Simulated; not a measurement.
# Two runs on MnS

The structure comes from a relaxation in the same program, started in the zincblende type. Whether it is a known phase or the ground state wasn't checked. The listed cell was then made from it by scaling, straining or moving an atom.

First run: DFT, PBE, all-electron LAPW, scalar-relativistic.

Command: `dft run input.yaml --threads 1 --pin off --max-ram 3072MiB --backend cpu --events-out ev --progress --plain --runs-dir out` The run took 71 s on 1 thread of Arm Neoverse V1 (shared host).

```yaml
crystal:
  lattice:
    - [0.0, 2.8383840092, 2.8383840092]
    - [2.8383840092, 0.0, 2.8383840092]
    - [2.8383840092, 2.8383840092, 0.0]
  atoms:
    - { symbol: Mn, position: [0.0, 0.0, 0.0], spin: 4.0 }
    - { symbol: S, position: [0.25, 0.25, 0.25] }
magnetization:
  spin_polarized: true
kpoints:
  mp_grid: { grid: [12, 12, 12] }
scf:
  occupations: { method: fermi_dirac, width: 0.05 }
hamiltonian:
  xc: pbe
  pseudopotentials: { kind: all_electron, lapw: { basis_error: 0.0005 } }
output:
  forces: true
  stress: true
  eigenvalues: true
```

Result: converged; pressure -0.96 GPa; moment 4.98 μB; 11 SCF iterations.

The input is then changed:

```diff
@@ -10,5 +10,5 @@
   spin_polarized: true
 kpoints:
-  mp_grid: { grid: [12, 12, 12] }
+  mp_grid: { grid: [8, 8, 8] }
 scf:
   occupations: { method: fermi_dirac, width: 0.05 }
@@ -20,3 +20,5 @@
   stress: true
   eigenvalues: true
+basis:
+  xc_grid: 2
```

(1) Predict the outcome of the changed run.

Results:

(1) It converged; energy at zero smearing +0.1 meV/atom from the first run; pressure -0.98 GPa; moment 4.97 μB; 10 SCF iterations.
